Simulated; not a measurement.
The calculation used DFT PBE, scalar-relativistic, plane waves, PAW. All cells share a 420 eV cutoff and Γ-centred k meshes spaced about 0.3 Å⁻¹ or finer (0.25 for metals, 2π included). No spin polarisation.

A search over trial structures of Zr3H gave this relaxed cell.

Space group Cmc2_1 (No. 36). a = 3.346 Å, b = 5.486 Å, c = 15.936 Å, α = 90.00°, β = 90.00°, γ = 90.00°
```
atom  site  symmetry       x       y       z
  Zr    4a       m.. 0.5000  0.7659  0.0039
  Zr    4a       m.. 0.5000  0.2290  0.8273
  Zr    4a       m.. 0.5000  0.8675  0.6637
   H    4a       m.. 0.5000  0.8813  0.8801
```

Q: Is this structure dynamically stable?

A: As far as tested, yes. The phonons at Γ show no imaginary mode. (Phonon run: 10×10×2 k mesh, Gaussian smearing of 0.10 eV.) After random moves of the atoms it relaxes back. Other q points weren't tested. The optical modes at Γ run from 29 to 1193 cm⁻¹. Zr on its first site has 1 H at 2.07 Å, 11 Zr at 3.13–3.35 Å, 2 H at 3.34 Å and 1 Zr at 3.79 Å; Zr on its second site has 3 H at 2.05–2.08 Å, 11 Zr at 3.19–3.35 Å, 1 H at 3.68 Å and 1 Zr at 3.79 Å; Zr on its third site has 12 Zr at 3.13–3.35 Å and 1 H at 3.45 Å; around H lie 4 Zr at 2.05–2.08 Å, 6 H at 3.21–3.35 Å and 3 Zr at 3.34–3.45 Å.

Phonons of metals hang on the k mesh and the smearing.

Wall time of the runs, where recorded: PBE phonon run, 2.2 min on 3 threads; PBE cell relaxation (8 atoms), 2.2 min on one thread. They ran on Intel Xeon 6975P-C (Granite Rapids). This isn't a like-for-like benchmark. The hosts were shared with other jobs. The program was a development build.
